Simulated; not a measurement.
Cu Kα1 powder pattern (kinematic, no thermal factors).
```tsv
2θ (°)	relative intensity
17.25	15
22.79	100
34.91	8
40.03	51
42.10	66
43.88	8
46.55	16
54.14	14
58.86	6
59.49	24
63.04	14
72.71	9
73.57	3
73.72	2
74.13	25
75.39	1
78.33	5
83.26	5
86.39	6
87.21	4
87.36	8
```

The pattern is computed from a structure relaxed with DFT PBE, scalar-relativistic, plane waves, PAW. No spin polarisation. Its elements are Ti, W.

Task: Give the structure.

Result: TiW.
Space group P6/mmm (No. 191). a = 4.502 Å, b = 4.502 Å, c = 5.136 Å, α = 90.00°, β = 90.00°, γ = 120.00°
| atom | site | symmetry | x | y | z |
| --- | --- | --- | --- | --- | --- |
| Ti | 2d | -6m2 | 0.3333 | 0.6667 | 0.5000 |
| W | 2e | 6mm | 0.0000 | 0.0000 | 0.7263 |

A pattern alone doesn't exclude other cells with like lines; this is the one computed.

It was reached by relaxing an invented guess, and it needn't be the stable form of this composition.

Wall times with 4 atoms in the input, where recorded: PBE cell relaxation, 44 s; PBE single point, 53 s. They ran on one thread of Intel Xeon 6975P-C (Granite Rapids). The times give a sense of scale, and aren't a controlled comparison. The hosts were shared, and the program was a development build.
